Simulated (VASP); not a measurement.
## VASP 6.6.1 run: InSb

INCAR

```
LREAL = .FALSE.
NSW = 0
LASPH = .TRUE.
EDIFF = 1E-7
PREC = High
LCHARG = .FALSE.
ADDGRID = .TRUE.
GGA = PS
ENCUT = 520
SIGMA = 0.02
LWAVE = .FALSE.
ISIF = 2
NELM = 120
NBANDS = 26
ISMEAR = -1
IBRION = -1
```

KPOINTS

```
KPOINTS created by Atomic Simulation Environment
0
Gamma
6 6 4
0 0 0
```

POSCAR

```
In Sb
 1.0000000000000000
     4.4397270112689604    0.0000000000288675    0.0000000000000000
    -2.2198635056594802    3.8449163776124471    0.0000000000000000
     0.0000000000000000    0.0000000000000000    7.7734032341999999
 In  Sb
   2   2
Cartesian
 -0.0000000000166666  2.5632775850845864  0.0452502296175436
  2.2198635056261464  1.2816387925567267  3.9319518467175421
 -0.0000000000166666  2.5632775850845864  2.8697759832074552
  2.2198635056261464  1.2816387925567267  6.7564776003074547
```

The recommended PBE PAW datasets give the neutral cell 36 valence electrons.

Command

```
mpirun -np 1 vasp_std
```

Problem. Predict the outcome of this run.

Solution. It converged. Results: gap between bands v and c on the k mesh 0.00 eV; least direct gap on the k mesh 0.00 eV; pressure 2.0 GPa. Band v is the last that the valence electrons fill when counted band by band, and c is the next.

OSZICAR

```
N       E                     dE             d eps       ncg     rms          rms(c)
DAV:   1     0.294757965292E+03    0.29476E+03   -0.15969E+04  1092   0.144E+03
DAV:   2     0.115705661079E+02   -0.28319E+03   -0.27668E+03  1114   0.357E+02
DAV:   3    -0.145877679928E+02   -0.26158E+02   -0.25703E+02  1440   0.125E+02
DAV:   4    -0.155069660467E+02   -0.91920E+00   -0.91759E+00  1234   0.261E+01
DAV:   5    -0.155545331243E+02   -0.47567E-01   -0.47562E-01  1746   0.554E+00    0.604E+00
DAV:   6    -0.152867946115E+02    0.26774E+00   -0.42550E-01  1532   0.886E+00    0.334E+00
DAV:   7    -0.152360255880E+02    0.50769E-01   -0.23370E-01  1690   0.383E+00    0.867E-01
DAV:   8    -0.152332771594E+02    0.27484E-02   -0.24306E-02  1464   0.175E+00    0.499E-01
DAV:   9    -0.152338973356E+02   -0.62018E-03   -0.20015E-03  1364   0.389E-01    0.128E-01
DAV:  10    -0.152340569185E+02   -0.15958E-03   -0.23633E-04  1286   0.134E-01    0.357E-02
DAV:  11    -0.152340801266E+02   -0.23208E-04   -0.28370E-05  1400   0.383E-02    0.140E-02
DAV:  12    -0.152340932584E+02   -0.13132E-04   -0.18165E-05  1178   0.291E-02    0.349E-03
DAV:  13    -0.152340933730E+02   -0.11457E-06   -0.16861E-06  1230   0.914E-03    0.298E-03
DAV:  14    -0.152340933663E+02    0.67007E-08   -0.40865E-07   982   0.393E-03
   1 F= -.15234093E+02 E0= -.15233900E+02  d E =-.385808E-03
```

On sound settings PBE gives a gap of 0.00 eV on its mesh and a pressure of 4.4 GPa for the intended cell.

Timing: the VASP run behind this (4 atoms in its input) took 61 s of wall time on one MPI rank of Intel Xeon Platinum 8488C. The host was shared, so the time is rough.
